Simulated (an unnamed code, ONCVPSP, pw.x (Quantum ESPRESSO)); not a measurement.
# Equation-of-state test of one ONCV potential (tantalum)

Ta (Z = 73), optimised norm-conserving Vanderbilt (ONCV), made with ONCVPSP 4.0.1.1 (patched build) (PBEsol, scalar-relativistic). Core [Kr] 4d10 4f14 5s2, reference 5p6 5d3 6s2. Waves: 6s: rc 2.45 bohr, ncon 3, nbas 8, qcut 2.4 1/bohr, 2 projectors, debl 3.9 Ha; 5p: rc 1.75 bohr, ncon 4, nbas 7, qcut 6.1 1/bohr, 2 projectors, debl 3.5 Ha; 5d: rc 2.35 bohr, ncon 3, nbas 7, qcut 5.4 1/bohr, 1 projector. Local part: polynomial inside 1.70 bohr (lpopt 1, dvloc0 -1 Ha). Core correction: Teter function, fcfact 5.75, rcfact 1.25.

Crystal test: sc Ta in pw.x 7.5, no spin, 12³ k-points, Fermi–Dirac smearing 0.01 Ry, cutoffs 50/200 Ry. The reference is all-electron LAPW (unnamed code) with the same functional, mesh and smearing; V0 and B0 come from Birch–Murnaghan fits to the pressures at five volumes. Errors are pseudo minus all-electron; Δ is the rms difference of the E(V) curves that follow from these fits, minima aligned, over ±6 % about the mean V0. Mesh and smearing are coarse, so the numbers serve the comparison and aren't converged zero-temperature values; the lattice is a test structure that the element need not adopt.

All-electron: a0 = 2.707 Å (V0 = 19.84 Å³/atom), B0 = 154.9 GPa.

How far does the potential miss the all-electron equation of state?

mean pressure error (GPa): -1.40; a0 (Å): 2.700; a0 error (%): -0.28; B0 error (%): -1.9; Δ (meV/atom): 5.8. The generator flags a localised state at positive energy (s at 35 eV). Atomic configuration tests: 1 of 4 tests not solved or not reliable.

```
V (Å³/atom)  P all-electron (GPa)  P pseudo (GPa)
     18.657                 10.78            8.93
     19.148                  5.93            4.34
     19.639                  1.64            0.28
     20.130                 -2.16           -3.33
     20.621                 -5.52           -6.53
```

At the middle volume, how do free energy and pressure move when the wave cutoff is lowered (ecutrho kept at four times it)?

```json
{"cutoff (Ry)": "22", "shift of F (meV/atom)": "+134.8", "shift of P (GPa)": "-4.87"}
{"cutoff (Ry)": "30", "shift of F (meV/atom)": "+53.4", "shift of P (GPa)": "-1.16"}
{"cutoff (Ry)": "40", "shift of F (meV/atom)": "+2.8", "shift of P (GPa)": "-0.14"}
```

The run at the middle volume (84 k-points, 8 iterations) took about 14 s on one core of a shared host (Neoverse-N1, 64 threads, 124 GiB, load 58).
